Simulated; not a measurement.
The calculation used DFT PBE, scalar-relativistic, plane waves, PAW. Several structures of Sn3TeN4 were relaxed, and the powder pattern of one of them was computed from 10° to 70° in 2θ (λ = 1.5406 Å; lines under 1 % are left out).

Cu Kα1 powder pattern (kinematic, no thermal factors).
2θ (°) (relative intensity): 10.38 (4), 17.23 (11), 20.16 (18), 27.16 (100), 31.48 (3), 31.58 (70), 33.32 (16), 33.76 (57), 34.87 (11), 36.10 (10), 36.48 (12), 38.14 (5), 40.97 (6), 42.41 (19), 44.17 (7), 45.19 (4), 45.50 (12), 46.09 (2), 47.68 (3), 49.32 (22), 53.42 (3), 53.76 (1), 53.82 (26), 54.03 (11), 54.58 (4), 55.24 (18), 56.03 (5), 56.89 (2), 57.95 (3), 58.26 (2), 60.47 (3), 60.79 (1), 61.51 (19), 61.55 (8), 62.90 (3), 63.33 (6), 63.70 (6), 64.70 (5), 65.69 (4), 65.94 (4), 66.72 (3), 66.96 (4), 68.50 (5), 69.78 (1), 69.98 (2)

Question: Which structure gives it?
A.

```cif
data_structure
_symmetry_space_group_name_H-M 'Pmm2'
_symmetry_Int_Tables_number 25
_cell_length_a 3.3915
_cell_length_b 8.5188
_cell_length_c 5.1416
_cell_angle_alpha 90.000
_cell_angle_beta 90.000
_cell_angle_gamma 90.000
_cell_volume 148.55
loop_
_atom_site_label
_atom_site_type_symbol
_atom_site_symmetry_multiplicity
_atom_site_Wyckoff_symbol
_atom_site_fract_x
_atom_site_fract_y
_atom_site_fract_z
_atom_site_occupancy
Sn1 Sn 2 g 0.00000 0.22756 0.03651 1
Sn2 Sn 1 c 0.50000 0.00000 0.55096 1
Te1 Te 1 d 0.50000 0.50000 0.37074 1
N1 N 2 h 0.50000 0.19035 0.80180 1
N2 N 1 a 0.00000 0.00000 0.29912 1
N3 N 1 b 0.00000 0.50000 0.10255 1
```

B.

```cif
data_structure
_symmetry_space_group_name_H-M 'Pmmm'
_symmetry_Int_Tables_number 47
_cell_length_a 3.7950
_cell_length_b 5.4407
_cell_length_c 17.3802
_cell_angle_alpha 90.000
_cell_angle_beta 90.000
_cell_angle_gamma 90.000
_cell_volume 358.86
loop_
_atom_site_label
_atom_site_type_symbol
_atom_site_symmetry_multiplicity
_atom_site_Wyckoff_symbol
_atom_site_fract_x
_atom_site_fract_y
_atom_site_fract_z
_atom_site_occupancy
Sn1 Sn 1 h 0.50000 0.50000 0.50000 1
Sn2 Sn 1 b 0.50000 0.00000 0.00000 1
Sn3 Sn 1 d 0.50000 0.00000 0.50000 1
Te1 Te 1 e 0.00000 0.50000 0.00000 1
N1 N 4 w 0.14488 0.00000 0.24532 1
```

C.

```cif
data_structure
_symmetry_space_group_name_H-M 'C2/m'
_symmetry_Int_Tables_number 12
_cell_length_a 9.6278
_cell_length_b 8.4689
_cell_length_c 6.3484
_cell_angle_alpha 90.000
_cell_angle_beta 129.242
_cell_angle_gamma 90.000
_cell_volume 400.89
loop_
_atom_site_label
_atom_site_type_symbol
_atom_site_symmetry_multiplicity
_atom_site_Wyckoff_symbol
_atom_site_fract_x
_atom_site_fract_y
_atom_site_fract_z
_atom_site_occupancy
Sn1 Sn 4 e 0.25000 0.75000 0.00000 1
Sn2 Sn 2 b 0.00000 0.50000 0.00000 1
Te1 Te 2 d 0.00000 0.50000 0.50000 1
N1 N 8 j 0.95966 0.06659 0.71298 1
```

Answer: A. Its strongest line, at 2θ = 27.16°, has d = λ/(2 sin θ) = 3.280 Å and is the (0 2 1) reflection of the conventional Pmm2 cell with a = 3.391 Å, b = 8.519 Å, c = 5.142 Å. The others have their strongest lines at 10.2° (B); 32.0° (C).

The cells needn't be stable.
